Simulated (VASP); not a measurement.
The system is Al3InN4.

```
Al In N
1.0
     6.36654   -0.01895   -0.02849
    -0.01638    5.55852   -0.00558
    -0.02303   -0.00522    5.15754
Al In N
6 2 8
Direct
  0.99104 0.15211 0.47074
  0.24088 0.65822 0.50247
  0.75655 0.67033 0.47271
  0.50065 0.79783 0.00634
  0.76244 0.34579 0.04661
  0.23138 0.34219 0.98842
  0.49342 0.17227 0.50061
  0.01780 0.84049 0.97901
  0.99879 0.19163 0.85638
  0.30124 0.62189 0.88233
  0.70925 0.64408 0.87987
  0.01291 0.87440 0.40341
  0.48811 0.79831 0.38832
  0.76973 0.34693 0.38231
  0.21212 0.34370 0.34002
  0.52641 0.19806 0.91996
```

The cell was built by a generator and needn't be a form met in nature.

* Program: VASP 6.6.1
* Task: relaxation of cell and atoms
* Functional: PBE
* Potentials or basis: VASP PAW PBE potentials, release 64 (Al, In_d, N)
* Cutoff: 520 eV
* k mesh: 3 × 3 × 4
* Occupations: gaussian, width 0.05 eV
* Spin: no spin polarisation

At the start: pressure 13.3 GPa; volume 11.41 Å³/atom.

Problem. How do energy, volume and symmetry change on relaxing?

Solution. Over 19 steps the energy falls by 309.3 meV/atom and the volume is 11.78 Å³/atom (+3.3 %); space group Pmn2_1 (No. 31, to 0.05 Å).

Step by step:
```tsv
step	energy change (eV)	largest force (eV/Å)	pressure (GPa)	volume (Å³)
1	0.0000	9.6009	13.34	182.51
2	-1.8972	3.9836	-9.46	208.65
3	-3.6096	2.5022	-3.61	194.72
4	-4.5697	1.2383	-1.23	190.56
5	-4.5727	1.3176	-1.01	190.31
6	-4.8532	0.5622	1.02	187.66
7	-4.8540	0.5594	1.15	187.52
8	-4.9085	0.3128	-0.51	189.26
9	-4.9091	0.3289	-0.77	189.47
10	-4.9304	0.2395	0.02	188.59
11	-4.9330	0.2358	0.43	188.19
12	-4.9438	0.1022	0.00	188.64
13	-4.9445	0.1240	-0.04	188.76
14	-4.9445	0.1370	-0.14	188.81
15	-4.9475	0.0875	-0.02	188.67
16	-4.9476	0.0950	0.05	188.65
17	-4.9487	0.0458	0.02	188.71
18	-4.9488	0.0486	-0.08	188.72
19	-4.9492	0.0278	0.12	188.55
```

Final structure:
```yaml
crystal:
  lattice:
    - [6.46339, -0.00050, 0.00041]
    - [-0.00025, 5.58770, -0.00095]
    - [0.00001, -0.00045, 5.22072]
  atoms:
    - { symbol: Al, position: [0.00038, 0.17898, 0.50025] }
    - { symbol: Al, position: [0.25025, 0.66258, 0.49988] }
    - { symbol: Al, position: [0.75166, 0.66241, 0.49971] }
    - { symbol: Al, position: [0.50131, 0.82069, 0.99976] }
    - { symbol: Al, position: [0.75010, 0.33732, 0.99967] }
    - { symbol: Al, position: [0.25154, 0.33745, 0.99966] }
    - { symbol: In, position: [0.50000, 0.16340, 0.49675] }
    - { symbol: In, position: [0.00129, 0.83647, 0.99734] }
    - { symbol: N, position: [0.00083, 0.20344, 0.86562] }
    - { symbol: N, position: [0.27309, 0.65201, 0.86407] }
    - { symbol: N, position: [0.72915, 0.65199, 0.86422] }
    - { symbol: N, position: [0.00093, 0.84209, 0.41954] }
    - { symbol: N, position: [0.50091, 0.79610, 0.36540] }
    - { symbol: N, position: [0.77233, 0.34760, 0.36435] }
    - { symbol: N, position: [0.22815, 0.34807, 0.36419] }
    - { symbol: N, position: [0.50079, 0.15765, 0.91912] }
```

Run time: the PBE cell relaxation behind this (16 atoms in its input) needed 3.9 min of wall time on 2 MPI ranks of Intel Xeon 6975P-C (Granite Rapids). Command: `mpirun -np 2 vasp_std > vasp.out`. The host was shared with other jobs.
